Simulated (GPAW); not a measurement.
# VAs (Pm-3m) in GPAW: convergence with bands over the usual count

Aim: find how far bands over the usual count must go before the results for VAs settle, at LDA. This setting moves, with any that are tied to it; all else stays.

All numbers are computed with GPAW 26.7.0; they aren't measurements. Logs are shortened: lines on timing, memory, paths and dates and some standing lists are left out, and cuts for length are marked. The log counts tension as positive stress, the text compression.

## (1) The structure

Symmetry: Pm-3m, No. 221, cubic system. Conventional cell: a = 3.068 Å, b = 3.068 Å, c = 3.068 Å, α = 90.00°, β = 90.00°, γ = 90.00°. Around V (site symmetry m-3m) lie 8 As at 2.66 Å. As (site symmetry m-3m) has 8 V at 2.66 Å as nearest neighbours.

The cell was built by a generator and needn't be a form met in nature.

## (2) With bands over the usual count 0.72

The input, run.py:

```python
from ase.dft.bandgap import bandgap
from ase.io import read, write
from ase.units import GPa
from gpaw import GPAW, PW

atoms = read('POSCAR')
atoms.set_initial_magnetic_moments([2.0, 0.0])

calc = GPAW(mode=PW(600),
            xc='LDA',
            kpts={'size': (7, 7, 7), 'gamma': True},
            occupations={'name': 'fermi-dirac', 'width': 0.05},
            nbands=14,
            convergence={'density': 1e-05, 'energy': 1e-05},
            maxiter=100,
            txt='gpaw.txt')
atoms.calc = calc
energy = atoms.get_potential_energy()
forces = atoms.get_forces()
stress = atoms.get_stress()
calc.write('gs.gpw')
write('result.traj', atoms)
print(f'Energy: {energy:.6f} eV')
print('Forces (eV/A):')
print(forces.round(4))
print('Stress (GPa):', (stress / GPa).round(3))
print('Moments:', calc.get_magnetic_moments().round(3))
print('Fermi level:', round(calc.get_fermi_level(), 4), 'eV')
print(f'Gap: {bandgap(calc)[0]:.4f} eV, direct: {bandgap(calc, direct=True)[0]:.4f} eV')
```

The input, POSCAR:

```
VAs
1.0
    3.0681100000      0.0000000000      0.0000000000
    0.0000000000      3.0681100000      0.0000000000
    0.0000000000      0.0000000000      3.0681100000
V As
1 1
Direct
    0.0000000000      0.0000000000      0.0000000000
    0.5000000000      0.5000000000      0.5000000000
```

Potentials or basis: the program's PAW data sets (release 1.2.1) made for this functional, pw.

Command:

```
> OMP_NUM_THREADS=1 python run.py
```

gpaw.txt:

```text
__  _  _
 | _ |_)|_||  |
 |__||  | ||/\| - 26.7.0

Input parameters:
  mode=PW(ecut=600.0),
  convergence={'density': 1e-05, 'energy': 1e-05},
  kpts=MonkhorstPack(size=(7, 7, 7), gamma=True),
  maxiter=100,
  nbands=14,
  occupations=Occupations(name='fermi-dirac', width=0.05),
  xc=XC(name='LDA')

Diagonalizing LCAO Hamiltonian
Converting LCAO to pw mode
   .-------.
  /|       |
 * |       |
 | |  As   |
 | .-------.
 |/       /
 V-------*

Atoms  # Å, Bohr magnetons
|   | symbol |        x |        y |        z |    initial magnetic moments |
|---|--------|----------|----------|----------|-----------------------------|
| 0 |      V | 0.000000 | 0.000000 | 0.000000 | ( 0.0000,  0.0000,  2.0000) |
| 1 |     As | 1.534055 | 1.534055 | 1.534055 | ( 0.0000,  0.0000,  0.0000) |

Unit cell  # Å
| periodic |        x |        y |        z |  lengths |    angles |
|----------|----------|----------|----------|----------|-----------|
|      yes | 3.068110 | 0.000000 | 0.000000 | 3.068110 | 90.000000 |
|      yes | 0.000000 | 3.068110 | 0.000000 | 3.068110 | 90.000000 |
|      yes | 0.000000 | 0.000000 | 3.068110 | 3.068110 | 90.000000 |

Number of symmetries: 48
Symmetry operations  # r_c * U_cc + t_c -> r_c
|    | kind |            matrix            |
|----|------|------------------------------|
|  0 |  E   |  1, 0, 0,  0, 1, 0,  0, 0, 1 |
|  1 |  σ   |  1, 0, 0,  0, 1, 0,  0, 0,-1 |
|  2 |  σ   |  1, 0, 0,  0, 0, 1,  0, 1, 0 |
|  3 |  C4  |  1, 0, 0,  0, 0, 1,  0,-1, 0 |
|  4 |  C4  |  1, 0, 0,  0, 0,-1,  0, 1, 0 |
|  5 |  σ   |  1, 0, 0,  0, 0,-1,  0,-1, 0 |
|  6 |  σ   |  1, 0, 0,  0,-1, 0,  0, 0, 1 |
|  7 |  C2  |  1, 0, 0,  0,-1, 0,  0, 0,-1 |
|  8 |  σ   |  0, 1, 0,  1, 0, 0,  0, 0, 1 |
|  9 |  C2  |  0, 1, 0,  1, 0, 0,  0, 0,-1 |
| 10 |  C3  |  0, 1, 0,  0, 0, 1,  1, 0, 0 |
| 11 |  S6  |  0, 1, 0,  0, 0, 1, -1, 0, 0 |
| 12 |  S6  |  0, 1, 0,  0, 0,-1,  1, 0, 0 |
| 13 |  C3  |  0, 1, 0,  0, 0,-1, -1, 0, 0 |
| 14 |  C4  |  0, 1, 0, -1, 0, 0,  0, 0, 1 |
| 15 |  S4  |  0, 1, 0, -1, 0, 0,  0, 0,-1 |
| 16 |  C3  |  0, 0, 1,  1, 0, 0,  0, 1, 0 |
| 17 |  S6  |  0, 0, 1,  1, 0, 0,  0,-1, 0 |
| 18 |  σ   |  0, 0, 1,  0, 1, 0,  1, 0, 0 |
| 19 |  C4  |  0, 0, 1,  0, 1, 0, -1, 0, 0 |
| 20 |  C2  |  0, 0, 1,  0,-1, 0,  1, 0, 0 |
| 21 |  S4  |  0, 0, 1,  0,-1, 0, -1, 0, 0 |
| 22 |  S6  |  0, 0, 1, -1, 0, 0,  0, 1, 0 |
| 23 |  C3  |  0, 0, 1, -1, 0, 0,  0,-1, 0 |
| 24 |  S6  |  0, 0,-1,  1, 0, 0,  0, 1, 0 |
| 25 |  C3  |  0, 0,-1,  1, 0, 0,  0,-1, 0 |
| 26 |  C4  |  0, 0,-1,  0, 1, 0,  1, 0, 0 |
| 27 |  σ   |  0, 0,-1,  0, 1, 0, -1, 0, 0 |
| 28 |  S4  |  0, 0,-1,  0,-1, 0,  1, 0, 0 |
| 29 |  C2  |  0, 0,-1,  0,-1, 0, -1, 0, 0 |
| 30 |  C3  |  0, 0,-1, -1, 0, 0,  0, 1, 0 |
| 31 |  S6  |  0, 0,-1, -1, 0, 0,  0,-1, 0 |
| 32 |  C4  |  0,-1, 0,  1, 0, 0,  0, 0, 1 |
| 33 |  S4  |  0,-1, 0,  1, 0, 0,  0, 0,-1 |
| 34 |  S6  |  0,-1, 0,  0, 0, 1,  1, 0, 0 |
| 35 |  C3  |  0,-1, 0,  0, 0, 1, -1, 0, 0 |
| 36 |  C3  |  0,-1, 0,  0, 0,-1,  1, 0, 0 |
| 37 |  S6  |  0,-1, 0,  0, 0,-1, -1, 0, 0 |
| 38 |  σ   |  0,-1, 0, -1, 0, 0,  0, 0, 1 |
| 39 |  C2  |  0,-1, 0, -1, 0, 0,  0, 0,-1 |
| 40 |  σ   | -1, 0, 0,  0, 1, 0,  0, 0, 1 |
[... 86 lines left out ...]
    compensation charges:
      type: gauss
      rc: 0.33  # [Å]
      lmax: 2
    cutoffs:
      filter: 1.87  # [Å]
      core: 2.96  # [Å]
    projectors
    | kind |    occ | energy [eV] | rcut [Å] |
    |------|--------|-------------|----------|
    |   4s |  2.000 |     -14.691 |    1.058 |
    |   4p |  3.000 |      -5.342 |    1.058 |
    |    s |        |      12.520 |    1.058 |
    |    p |        |      21.869 |    1.058 |
    |    d |        |       0.000 |    1.058 |

    Using partial waves for As as LCAO basis

Reference energy: -87187.509658  # eV

eigensolver:
  PPCG
  Converge bands: occupied
  niter=2

density mixing:
  MSR1-Mixer
  Pratt-step length: 0.05
  Maximum mixing coefficient: 0.75
  Old densities: 10
  SVD Regularization: 0.005
  Good broyden scale: 1.0
  Trust region scale: 1.0
  Backstep threshold: 4.0
  History deletion threshold: 6.0
  Fourier metric: weight=20.0, sigma=0.015

occupation numbers:
  Fermi-Dirac:
    width: 0.0500  # eV

poisson solver:
  ecut: 4800.0  # eV

xc functional:
  name: None

convergence criteria:
- Maximum integral of absolute [dens]ity change: 1e-05 electrons / valence electron
- Maximum [total energy] change in last 3 cyles: 1e-05 eV / valence electron
- Maximum integral of absolute [eigenst]ate change: 4e-08 eV^2 / valence electron
maximum number of iterations: 100

SCF iterations
|iter     | |      energy | eigst |  dens |  magmom |
|---------|-|-------------|-------|-------|---------|
|iter:   1| |  -15.198993 | +0.55 |       |  +2.0036|
|iter:   2| |  -15.207322 | -1.72 | -1.14 |  +1.9601|
|iter:   3| |  -15.313801 | -1.87 | -1.15 |  +1.2336|
|iter:   4| |  -15.403861 | -2.10 | -1.46 |  +0.7951|
|iter:   5| |  -15.397791 | -1.86 | -1.45 |  +0.6023|
|iter:   6| |  -15.398620 | -2.53 | -1.70 |  +0.3144|
|iter:   7| |  -15.402022 | -3.52 | -2.04 |  +0.1887|
|iter:   8| |  -15.403539 | -3.45 | -2.25 |  +0.0389|
|iter:   9| |  -15.403590 | -5.23 | -2.99 |  +0.0179|
|iter:  10| |  -15.403617c| -5.22 | -3.29 |  -0.0036|
|iter:  11| |  -15.403620c| -6.92 | -4.01 |  -0.0018|
|iter:  12| |  -15.403618c| -7.30 | -4.19 |  +0.0002|
|iter:  13| |  -15.403617c| -8.11c| -5.04c|  +0.0002|

Converged in 13 steps
Energy contributions relative to reference atoms: (reference = -87187.509658)

Energy contributions:
  Kinetic:           8.158137
  Coulomb:          -6.766969
  Zero:              0.096567
  External:          0.000000
  Xc:              -16.881661
  Entropy:          -0.019384
  Spinorbit:         0.000000
  ----------------------------
  Free energy:     -15.413309
  Extrapolated:    -15.403617

dipole moment: (-7.398976, -7.398976, -7.398976)  # |e|*Ang

Total magnetic moment: (0.000000, 0.000000, 0.000166)

Local magnetic moments
|        x |        y |        z |
|----------|----------|----------|
| 0.000000 | 0.000000 | 0.000125 |  # V    0
| 0.000000 | 0.000000 | 0.000002 |  # As   1

Fermi level: 10.201
Eigenvalues  # (at kpt = [0.000, 0.000, 0.000])
| band index |      eig [eV] | occ [0-1] |      eig [eV] | occ [0-1] |
|------------|---------------|-----------|---------------|-----------|
|          0 |       -53.430 |     1.000 |       -53.430 |     1.000 |
|          1 |       -27.576 |     1.000 |       -27.576 |     1.000 |
|          2 |       -27.576 |     1.000 |       -27.576 |     1.000 |
|          3 |       -27.576 |     1.000 |       -27.576 |     1.000 |
|          4 |        -3.993 |     1.000 |        -3.993 |     1.000 |
|          5 |         8.294 |     1.000 |         8.294 |     1.000 |
|          6 |         8.294 |     1.000 |         8.294 |     1.000 |
|          7 |        11.061 |     0.000 |        11.061 |     0.000 |
|          8 |        11.061 |     0.000 |        11.061 |     0.000 |
|          9 |        11.061 |     0.000 |        11.061 |     0.000 |
|         10 |        11.184 |     0.000 |        11.184 |     0.000 |
|         11 |        11.184 |     0.000 |        11.184 |     0.000 |
|         12 |        11.184 |     0.000 |        11.184 |     0.000 |
|         13 |        16.620 |     0.000 |        16.620 |     0.000 |

No gap
No difference between direct/indirect transitions

Forces  # eV/Ang
|       x |        y |       z |
|---------|----------|---------|
| 0.00000 | -0.00000 | 0.00000 |  # V    0
| 0.00000 |  0.00000 | 0.00000 |  # As   1

Stress tensor  # eV/Ang^3
|         x |         y |        z |
|-----------|-----------|----------|
|  0.057392 | -0.000000 | 0.000000 |
| -0.000000 |  0.057392 | 0.000000 |
|  0.000000 |  0.000000 | 0.057392 |

# Writing to gs.gpw (mode='')
```

stdout:

```text
Energy: -15.403617 eV
Forces (eV/A):
[[ 0. -0.  0.]
 [ 0.  0.  0.]]
Stress (GPa): [ 9.195  9.195  9.195  0.     0.    -0.   ]
Moments: [0. 0.]
Fermi level: 10.201 eV
Gap: 0.0000 eV, direct: 0.0000 eV
```

Run time: 8.6 s. Hardware: 1 thread of Intel Xeon 6975P-C (Granite Rapids), shared host; peak memory 0.15 GiB.

What came out:

```yaml
Free_energy: -15.4133 eV
Pressure: -9.2 GPa
Band_gap_on_the_k_mesh: none (metal or under the smearing width)
Net_moment: 0.00 μB per cell
```

## (3) With bands over the usual count 0.8

run.py, as its differences from that of step 2:

```diff
@@ -12,3 +12,3 @@
             occupations={'name': 'fermi-dirac', 'width': 0.05},
-            nbands=14,
+            nbands=15,
             convergence={'density': 1e-05, 'energy': 1e-05},
```

POSCAR is that of step 2.

Potentials or basis: the program's PAW data sets (release 1.2.1) made for this functional, pw.

Command:

```
> OMP_NUM_THREADS=1 python run.py
```

It took 9.5 s on 1 thread of Intel Xeon 6975P-C (Granite Rapids), shared host; peak memory 0.15 GiB.

Results (log left out):

```
Free energy            : -15.4133 eV
Pressure               : -9.2 GPa
Band gap on the k mesh : none (metal or under the smearing width)
Net moment             : 0.00 μB per cell
```

## (4) With bands over the usual count 0.9

run.py, as its differences from that of step 3:

```diff
@@ -12,3 +12,3 @@
             occupations={'name': 'fermi-dirac', 'width': 0.05},
-            nbands=15,
+            nbands=17,
             convergence={'density': 1e-05, 'energy': 1e-05},
```

POSCAR is that of step 3.

Command:

```
> OMP_NUM_THREADS=1 python run.py
```

It took 10 s on 1 thread of Intel Xeon 6975P-C (Granite Rapids), shared host; peak memory 0.15 GiB.

Results (log left out):

* Free energy: -15.4133 eV
* Pressure: -9.2 GPa
* Band gap on the k mesh: none (metal or under the smearing width)
* Net moment: 0.00 μB per cell

## (5) With bands over the usual count 1

run.py, as its differences from that of step 4:

```diff
@@ -12,3 +12,3 @@
             occupations={'name': 'fermi-dirac', 'width': 0.05},
-            nbands=17,
+            nbands=19,
             convergence={'density': 1e-05, 'energy': 1e-05},
```

POSCAR is that of step 4.

Command:

```
> OMP_NUM_THREADS=1 python run.py
```

Run time: 12 s. Hardware: 1 thread of Intel Xeon 6975P-C (Granite Rapids), shared host; peak memory 0.15 GiB.

The run converged. Its results:

- Free energy: -15.4133 eV
- Pressure: -9.2 GPa
- Band gap on the k mesh: none (metal or under the smearing width)
- Net moment: 0.00 μB per cell

## (6) With bands over the usual count 1.3

run.py, as its differences from that of step 5:

```diff
@@ -12,3 +12,3 @@
             occupations={'name': 'fermi-dirac', 'width': 0.05},
-            nbands=19,
+            nbands=25,
             convergence={'density': 1e-05, 'energy': 1e-05},
```

POSCAR is that of step 5.

Potentials or basis: the program's PAW data sets (release 1.2.1) made for this functional, pw.

Command:

```
> OMP_NUM_THREADS=1 python run.py
```

Wall time 14 s (1 thread of Intel Xeon 6975P-C (Granite Rapids), shared host); peak memory 0.15 GiB.

Results (log left out):

```yaml
Free_energy: -15.4133 eV
Pressure: -9.2 GPa
Band_gap_on_the_k_mesh: none (metal or under the smearing width)
Net_moment: 0.00 μB per cell
```

## (7) With bands over the usual count 1.7

run.py, as its differences from that of step 6:

```diff
@@ -12,3 +12,3 @@
             occupations={'name': 'fermi-dirac', 'width': 0.05},
-            nbands=25,
+            nbands=32,
             convergence={'density': 1e-05, 'energy': 1e-05},
```

POSCAR is that of step 6.

Command:

```
> OMP_NUM_THREADS=1 python run.py
```

It took 17 s on 1 thread of Intel Xeon 6975P-C (Granite Rapids), shared host; peak memory 0.16 GiB.

It converged, with:

| Item | Value |
| --- | --- |
| Free energy | -15.4133 eV |
| Pressure | -9.2 GPa |
| Band gap on the k mesh | none (metal or under the smearing width) |
| Net moment | 0.00 μB per cell |

## (8) With bands over the usual count 2.5

run.py, as its differences from that of step 7:

```diff
@@ -12,3 +12,3 @@
             occupations={'name': 'fermi-dirac', 'width': 0.05},
-            nbands=32,
+            nbands=47,
             convergence={'density': 1e-05, 'energy': 1e-05},
```

POSCAR is that of step 7.

Command:

```
> OMP_NUM_THREADS=1 python run.py
```

It took 26 s on 1 thread of Intel Xeon 6975P-C (Granite Rapids), shared host; peak memory 0.17 GiB.

It converged, with:

| Item | Value |
| --- | --- |
| Free energy | -15.4133 eV |
| Pressure | -9.2 GPa |
| Band gap on the k mesh | none (metal or under the smearing width) |
| Net moment | 0.00 μB per cell |

## (9) The series at a glance

| bands over the usual count | energy less the tightest run, at zero smearing (meV/atom) | SCF cycles | CPU time (s) | peak memory (GiB) |
| --- | --- | --- | --- | --- |
| 0.72 | 0.00 | 13 | 8.4 | 0.15 |
| 0.8 | 0.00 | 13 | 9 | 0.15 |
| 0.9 | 0.00 | 14 | 9.9 | 0.15 |
| 1 | 0.00 | 13 | 11 | 0.15 |
| 1.3 | 0.00 | 13 | 14 | 0.15 |
| 1.7 | 0.00 | 13 | 17 | 0.16 |
| 2.5 | 0.00 | 14 | 26 | 0.17 |

Against the tightest run, the energy stays within 1 meV/atom from 0.72 on. The tightest run that finished is the yardstick and may itself not be fully converged.
